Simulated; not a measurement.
# LiC: a line through a two-coordinate scan

Program: an electronic-structure code. Level of theory: DFT PBE, scalar-relativistic, plane waves, PAW. These are calculated values, not measurements.

## 1. Starting point

It takes space group Immm (No. 71, orthorhombic). The conventional cell has a = 3.631 Å, b = 4.830 Å, c = 5.372 Å, α = 90.00°, β = 90.00°, γ = 90.00°. Li (site symmetry mm2) is surrounded by 6 C at 2.20 to 2.38 Å. C (site symmetry m2m) has 1 C at 1.26 Å as nearest neighbours.

Structure file:

```
CELL_PARAMETERS angstrom
-1.81541 2.41519 2.68594
1.81541 -2.41519 2.68594
1.81541 2.41519 -2.68594
ATOMIC_POSITIONS crystal
Li 0.73806 0.23806 0.50000
Li 0.26194 0.76194 0.50000
C 0.13019 0.00000 0.13019
C 0.86981 0.00000 0.86981
```

This cell was relaxed beforehand with the same method: volume 11.78 Å³/atom, gap on the mesh 3.31 eV.

## 2. The scan

Atoms count from 1 in the order of the input.

The energy is mapped over a free internal coordinate and the cell.

- shift of Li1 along [0 0 1], its symmetry partners moved as symmetry demands (measured in the relaxed cell): 9 values from −0.150 to 0.150 Å
- volume per atom at fixed shape: 9 values from 10.835 to 12.719 Å³

Nothing else is relaxed (all other coordinates fixed). Energies count from the relaxed crystal. Points are written as (first, second).

## 3. Grid point (−0.150 Å, 11.306 Å³)

input.yaml

```yaml
crystal:
  lattice:
    - [-1.7908776447, 2.3825451805, 2.6496380728]
    - [1.7908776447, -2.3825451805, 2.6496380728]
    - [1.7908776447, 2.3825451805, -2.6496380728]
  atoms:
    - { symbol: Li, position: [0.7101345168, 0.2101345168, 0.5] }
    - { symbol: Li, position: [0.2898654832, 0.7898654832, 0.5] }
    - { symbol: C, position: [0.1301893309, 0.0, 0.1301893309] }
    - { symbol: C, position: [0.8698106691, 0.0, 0.8698106691] }
basis:
  ecutwfc: 520.0
kpoints:
  mp_grid: { grid: [8, 8, 8] }
hamiltonian:
  xc: pbe
scf:
  occupations: { method: gaussian, width: 0.05 }
output:
  forces: true
  stress: true
  eigenvalues: true
```

Started as:

```
> dft run input.yaml --threads 1 --pin off --max-ram 2048MiB --backend cpu --events-out ev --progress --plain --runs-dir out
```

Q: Estimate wall time and peak memory on 1 thread of Arm Neoverse V1, shared host.

About 3.7 s, with a peak of 0.34 GiB.
